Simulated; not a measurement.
All numbers below come from DFT PBE, scalar-relativistic, plane waves, PAW. Settings: cutoff 420 eV, Γ-centred meshes spaced at most about 0.3 Å⁻¹ (2π included), Gaussian smearing. No spin polarisation in the final relaxations.

Temperature and zero-point effects are left out. All come from trial cells, and lower structures may exist.

Question: These unrelaxed guesses for La3YO6 are each relaxed within their symmetry. Order them by the energy at which they end, lowest first.
A.

Space group P3 (No. 143). a = 3.988 Å, b = 3.988 Å, c = 12.421 Å, α = 90.00°, β = 90.00°, γ = 120.00°
```
atom  site  symmetry       x       y       z
  La    1b       3.. 0.3333  0.6667  0.1250
  La    1c       3.. 0.6667  0.3333  0.3750
  La    1c       3.. 0.6667  0.3333  0.8750
   Y    1b       3.. 0.3333  0.6667  0.6250
   O    3d         1  0.2500  0.2500  0.0000
   O    3d         1  0.2500  0.2500  0.5000
```

B.

Space group P3m1 (No. 156). a = 3.990 Å, b = 3.990 Å, c = 12.408 Å, α = 90.00°, β = 90.00°, γ = 120.00°
```
atom  site  symmetry       x       y       z
  La    1c       3m. 0.6667  0.3333  0.3769
  La    1c       3m. 0.6667  0.3333  0.8769
  La    1b       3m. 0.3333  0.6667  0.6231
   Y    1b       3m. 0.3333  0.6667  0.1231
   O    1c       3m. 0.6667  0.3333  0.1771
   O    1c       3m. 0.6667  0.3333  0.6771
   O    1b       3m. 0.3333  0.6667  0.3229
   O    1b       3m. 0.3333  0.6667  0.8229
   O    1a       3m. 0.0000  0.0000  0.0000
   O    1a       3m. 0.0000  0.0000  0.5000
```

Answer: B (ends in P3m1, 0 meV/atom), A (ends in P-6m2, 197 meV/atom).

Cells relaxed within their symmetry can be saddle points. Some structure types and database cells were kept out of the candidates from the start, so a known form may be missing.

Timing: of two of the runs behind this (PBE cell relaxation; inputs of 10 atoms), the shorter needed 43 s of wall time and the longer 67 s, on one thread of Intel Xeon Platinum 8488C (Sapphire Rapids). Launch command: `dft run input.yaml --threads 1 --pin off --max-ram 2560MiB --backend cpu --events-out ev --progress --plain --runs-dir out`. The hosts were shared, so the times are rough. The program was a development build.
